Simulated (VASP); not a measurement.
# AlNi₃: convergence, spin and orbital moments with spin-orbit coupling

AlNi₃, Pm-3m (no. 221), 4 atoms in the cell. LDA, spin-orbit coupling; PAW potentials Ni, Al (LDA set). VASP 6.6.1.

Wanted: orbital moments along the spin within 0.004 muB; sizes of the spin moments within 0.02 muB.

U: none.

POSCAR:
```
AlNi3
1.0
    3.5230547267      0.0000000000      0.0000000000
    0.0000000000      3.5230547267      0.0000000000
    0.0000000000      0.0000000000      3.5230547267
Ni Al
3 1
Direct
    0.5000000000      0.5000000000      0.0000000000
    0.5000000000      0.0000000000      0.5000000000
    0.0000000000      0.5000000000      0.5000000000
    0.0000000000      0.0000000000      0.0000000000
```

The series start from Symmetry (ISYM): -1; Electronic algorithm: Normal; Density mixing: linear for magnets; LMAXMIX: 4; Cutoff (eV): 430; Smearing: MP 0.1; k-point spacing (1/Å): 0.31. Each series keeps the choices made before it, and each single choice may use up half of a tolerance.

## Symmetry (ISYM)

| Symmetry (ISYM) | Orbital moments along the spin, largest deviation (muB) | Sizes of the spin moments, largest deviation (muB) | SCF iterations | Time (s) |
|---|---|---|---|---|
| -1 | 0.0000 | 0.000 | 20 | 174 |
| 2 | 0.0000 | 0.000 | 18 | 26 |

Chosen: 2, the fastest of those that stay within half of the tolerance.

## Electronic algorithm

| Electronic algorithm | Orbital moments along the spin, largest deviation (muB) | Sizes of the spin moments, largest deviation (muB) | SCF iterations | Time (s) |
|---|---|---|---|---|
| Normal | 0.0000 | 0.000 | 18 | 26 |
| Fast | 0.0000 | 0.000 | 17 | 26 |
| All | 0.0000 | 0.002 | 31 | 40 |

Chosen: Normal; no other choice that stays within half of the tolerance saves 30 % of the time.

## Density mixing

| Density mixing | Orbital moments along the spin, largest deviation (muB) | Sizes of the spin moments, largest deviation (muB) | SCF iterations | Time (s) |
|---|---|---|---|---|
| linear for magnets | 0.0000 | 0.000 | 18 | 26 |
| default | 0.0000 | 0.000 | 15 | 22 |
| AMIX 0.2, AMIX_MAG 0.8 | 0.0000 | 0.000 | 18 | 25 |

Chosen: linear for magnets.

## LMAXMIX

| LMAXMIX | Orbital moments along the spin, largest deviation (muB) | Sizes of the spin moments, largest deviation (muB) | SCF iterations | Time (s) |
|---|---|---|---|---|
| 4 | 0.0000 | 0.000 | 18 | 26 |
| 2 | 0.0000 | 0.000 | 17 | 27 |

Chosen: 4.

## Cutoff (eV)

| Cutoff (eV) | Orbital moments along the spin, largest deviation (muB) | Sizes of the spin moments, largest deviation (muB) | SCF iterations | Time (s) |
|---|---|---|---|---|
| 300 | 0.0000 | 0.002 | 17 | 18 |
| 360 | 0.0000 | 0.002 | 17 | 26 |
| 430 | 0.0000 | 0.002 | 18 | 26 |
| 520 | 0.0000 | 0.000 | 18 | 45 |
| 600 (reference) | 0.0000 | 0.000 | 18 | 46 |

Chosen: 300, the loosest value from which every tighter one stays within half of the tolerance.

## Smearing

| Smearing | Orbital moments along the spin, largest deviation (muB) | Sizes of the spin moments, largest deviation (muB) | SCF iterations | Time (s) |
|---|---|---|---|---|
| MP 0.2 | 0.0050 | 0.002 | 18 | 19 |
| MP 0.1 | 0.0020 | 0.032 | 17 | 18 |
| MP 0.05 | 0.0050 | 0.047 | 17 | 19 |
| tetrahedron (reference) | 0.0000 | 0.000 | 20 | 20 |

Chosen: tetrahedron; the one before it in the list is off by more than half of the tolerance.

These runs use the 6 × 6 × 6 mesh, and narrower widths need denser meshes.

## k-point spacing (1/Å)

| k-point spacing (1/Å) | Orbital moments along the spin, largest deviation (muB) | Sizes of the spin moments, largest deviation (muB) | SCF iterations | Time (s) |
|---|---|---|---|---|
| 0.42 | 0.0080 | 0.103 | 24 | 14 |
| 0.31 | 0.0010 | 0.021 | 20 | 20 |
| 0.23 | 0.0030 | 0.003 | 29 | 56 |
| 0.17 | 0.0010 | 0.002 | 20 | 108 |
| 0.14 (reference) | 0.0000 | 0.000 | 22 | 188 |

Chosen: 0.17.

## All choices together

| Input | Orbital moments along the spin, largest deviation (muB) | Sizes of the spin moments, largest deviation (muB) | Time (s) |
|---|---|---|---|
| LSORBIT with default cutoff, precision and mixing, moments started parallel (naive) | 0.0030 | 0.010 | 30 |
| chosen settings | 0.0010 | 0.003 | 108 |
| reference settings throughout | 0.0000 | 0.000 | 2609 |

The tolerance is met.

Values of the reference run: Orbital moments along the spin: 0.017, 0.017, 0.017, 0 μB; Sizes of the spin moments: 0.224, 0.224, 0.224, 0.007 μB.

## The input

INCAR:
```
SYSTEM = AlNi3
PREC     = Accurate       ! precision mode
ENCUT    = 300            ! plane-wave cutoff, eV
EDIFF    = 1E-7           ! SCF threshold, eV
NELM     = 200            ! most SCF steps
ALGO     = Normal         ! electronic algorithm
ISMEAR   = -5             ! smearing method
SIGMA    = 0.05           ! smearing width, eV
LREAL    = .FALSE.        ! projectors in reciprocal space
LASPH    = .TRUE.         ! aspherical terms in the spheres
LMAXMIX  = 4              ! l up to which the mixer works
LORBIT   = 11             ! projections on sites
LWAVE    = .FALSE.        ! write WAVECAR
LCHARG   = .FALSE.        ! write CHGCAR
GGA      = CA             ! functional
VOSKOWN  = 1            
GGA_COMPAT= .FALSE.      
ISYM     = 2            
LSORBIT  = .TRUE.         ! spin-orbit coupling
LORBMOM  = .TRUE.       
MAGMOM   = 0.866 0.866 0.866 0.866 0.866 0.866 0.866 0.866 0.866 0 0 0 ! initial moments
NBANDS   = 53             ! bands
AMIX     = 0.2          
BMIX     = 1E-4         
AMIX_MAG = 0.8          
BMIX_MAG = 1E-4          
```

KPOINTS:
```
Automatic mesh
0
Gamma
  11 11 11
  0 0 0
```

Commands:
```
cat potpaw_LDA.64/Ni/POTCAR potpaw_LDA.64/Al/POTCAR > POTCAR
mpirun -np 4 vasp_ncl > vasp.out
```

The naive input happens to agree within the tolerance here, in 30 s.

Limits: Smearing was compared on the starting mesh, so part of its differences there is mesh error.

The chosen input took VASP 6.6.1 108 s on 4 cores (AMD EPYC 9R45 (Zen 5)), a shared host.

## An input that fails: spin-orbit coupling asked of the collinear program

What the run shows: ERROR: Noncollinear calculations require that VASP is compiled without the flag -DNGXhalf and-DNGZhalf. You probably tried to run a noncollinear calculation (LNONCOLLINEAR=T) with the executable vasp_std. Use vasp_ncl ….

Changes against the starting input:
```
- NELM = 200
+ NELM = 60
- vasp_ncl
+ vasp_std
```
